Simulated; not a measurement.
**Calculated gradients around a point defect for MgF2 with oxygen replacing F**

Defect: oxygen replacing F, cell charge -1, 36 atoms; a supercell of MgF2 (rutile type, P4_2/mnm) built from a structure deposited in the COD, with the ions relaxed around the defect (PBE).

Space group Pmm2 (No. 25); a = 6.5407, b = 9.1560, c = 6.5407 Å.

| site | Wyckoff | site symmetry | x | y | z |
| --- | --- | --- | --- | --- | --- |
| Mg1 | 1a | mm2 | 0.0000 | 0.0000 | 0.0179 |
| Mg2 | 2g | m.. | 0.0000 | 0.3319 | 0.9965 |
| Mg4 | 1c | mm2 | 0.5000 | 0.0000 | 0.4988 |
| Mg5 | 2h | m.. | 0.5000 | 0.3333 | 0.5032 |
| Mg7 | 2g | m.. | 0.0000 | 0.1574 | 0.4912 |
| Mg8 | 1b | mm2 | 0.0000 | 0.5000 | 0.4979 |
| Mg10 | 2h | m.. | 0.5000 | 0.1667 | 0.9992 |
| Mg11 | 1d | mm2 | 0.5000 | 0.5000 | 0.0030 |
| O | 1a | mm2 | 0.0000 | 0.0000 | 0.3038 |
| F14 | 2g | m.. | 0.0000 | 0.3373 | 0.2990 |
| F16 | 1c | mm2 | 0.5000 | 0.0000 | 0.8031 |
| F17 | 2h | m.. | 0.5000 | 0.3374 | 0.8053 |
| F19 | 4i | 1 | 0.3069 | 0.1704 | 0.5086 |
| F20 | 2f | .m. | 0.3037 | 0.5000 | 0.5001 |
| F22 | 4i | 1 | 0.7982 | 0.1727 | 0.9910 |
| F23 | 2f | .m. | 0.8028 | 0.5000 | 0.9973 |
| F25 | 1a | mm2 | 0.0000 | 0.0000 | 0.7134 |
| F26 | 2g | m.. | 0.0000 | 0.3339 | 0.6925 |
| F28 | 1c | mm2 | 0.5000 | 0.0000 | 0.1962 |
| F29 | 2h | m.. | 0.5000 | 0.3342 | 0.1994 |

One atom of each set is listed; the run and its k-mesh use a cell of 36 atoms with edges of 6.54, 6.54, 9.16 Å.

Method: Kohn–Sham DFT, r2SCAN, plane waves and PAW, scalar-relativistic, 500 eV cutoff, Γ-centred 3×3×2 k-points, Fermi–Dirac smearing 0.01 eV, cell charge -1.

V_zz is the principal component of the electric field gradient with the largest magnitude, η = (V_xx − V_yy)/V_zz and C_Q = eQV_zz/h.

Moments used: Q(17O) = -25.58 mb; Q(25Mg) = 199.4 mb. A dash for C_Q marks nuclei without such a moment.

The last gradient column comes from a run on the pure host: its own cell of 6 atoms at the same lattice, r2SCAN, 7×7×11 k-points, ions relaxed with PBE. Small differences can come from the two k-meshes.

Task: List the sites by distance from the defect with their parameters.

Result: The run is not spin-polarised.

| site | atoms alike | distance (Å) | V_zz (10²¹ V/m²) | η | C_Q (MHz) | V_zz (η) in the pure host |
| --- | --- | --- | --- | --- | --- | --- |
| O | 1 | 0.00 | -1.10 | 0.41 | 0.683 | F -4.73 (0.31) |
| Mg1 | 1 | 1.87 | -3.95 | 0.21 | -19.0 | 0.71 (0.22) |
| Mg7 | 2 | 1.89 | -2.57 | 0.31 | -12.4 | 0.71 (0.22) |
| F25 | 1 | 2.68 | -4.11 | 0.38 | – | -4.73 (0.31) |
| F19 | 4 | 2.87 | -4.50 | 0.15 | – | -4.73 (0.31) |
| F22 | 4 | 2.90 | -5.13 | 0.49 | – | -4.73 (0.31) |
| F17 | 2 | 5.56 | -4.88 | 0.32 | – | -4.73 (0.31) |
| Mg11 | 1 | 5.96 | 0.58 | 0.72 | 2.80 | 0.71 (0.22) |

The nearest sites are listed, then the nearest (where missing) and the farthest of each element: 8 of 20 sites, with |V_zz| up to 5.42 on the others.

Against the pure host, among the host's own atoms, the gradient tensor moves most on Mg1 at 1.87 Å, by 3.67 along its most changed direction (V_zz from 0.71 to -3.95, now along another axis); on Mg11, the farthest listed (5.96 Å), it moves by 0.20. On Mg1 and Mg7 the largest value lies along another axis than in the host, so the two V_zz can't be compared directly.

The impurity has 3 Mg at 1.87–1.89 Å.

The defect repeats with the cell of 36 atoms, so it feels its images. F17 and Mg11 lie about as near to a second image as to the first, so V_zz and η there (zeros too) aren't those beside a lone defect. The relaxation keeps the site symmetry mm2 of the start, so the impurity can move only along its axis; a start off the site could end lower. A uniform background compensates the cell's charge.

Time and hardware: of two timed runs behind this (inputs of 6 to 36 atoms), the shorter took 17 s of wall time and the longer 2.7 min, on one thread of Arm Neoverse V2. Launch command: `dft run input.yaml --threads 1 --pin off --max-ram 3072MiB --backend cpu --events-out ev --progress --plain --runs-dir out`. The machines were shared with other jobs. The program was a development build.
